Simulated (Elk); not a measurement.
## Cs (bcc type) with the speed of light scaled

```xyz
1
Lattice="-3.0772 3.0772 3.0772 3.0772 -3.0772 3.0772 3.0772 3.0772 -3.0772" Properties=species:S:1:pos:R:3 pbc="T T T"
Cs    0.0000    0.0000    0.0000
```

The cell is held at a set volume and isn't relaxed, so it needn't be at zero pressure.

Level of theory: DFT with PBE, with spin–orbit coupling, in Elk 11.2.3 (with local patches); a Γ-centred 9×9×9 k mesh, Fermi–Dirac smearing of 0.082 eV, R·Kmax = 7.5, lmax = 8, sphere radii Cs 2.60 bohr, no spin polarisation. all-electron APW+lo with Dirac cores.

Elk adds spin–orbit coupling in a second variation, which leaves splittings of heavy p states low (gaps of thallium halides came out 0.2 eV above those of Dirac's equation). Elk's basis wasn't converged run by run.

The speed of light is multiplied by the factor in the first column at a fixed cell: 100 is the non-relativistic limit, and factors under 1 make relativity stronger than in nature. Core levels are depths below the Fermi level (valence top where gapped); d and s states are counted within 12 eV under the Fermi level.

| c/c0 | N(EF), interpolated DOS (states/eV/atom) | Cs 4s (eV) | Cs 4p splitting (eV) | filled s in the sphere (e) | sphere electrons − Z, Cs |
| --- | --- | --- | --- | --- | --- |
| 0.85 | 1.33 | 224.7 | 19.97 | 0.03 | -2.412 |
| 1 | 1.38 | 217.3 | 13.77 | 0.03 | -2.439 |
| 2 | 1.50 | 204.4 | 3.16 | 0.03 | ? |
| 100 | 1.55 | 200.5 | 0.00 | 0.03 | ? |

Problem. Fill in "sphere electrons − Z, Cs" for the row "2".

Solution. -2.496.

Problem. Give the missing entry: row "100", column "sphere electrons − Z, Cs".

Solution. -2.516.

Timing: 4 timed runs behind this needed 61 to 72 s of wall time each, on one thread of Intel Xeon Platinum 8375C (Ice Lake). Launch command: `OMP_NUM_THREADS=1 elk`. The hosts were shared with other jobs, which can slow a run.
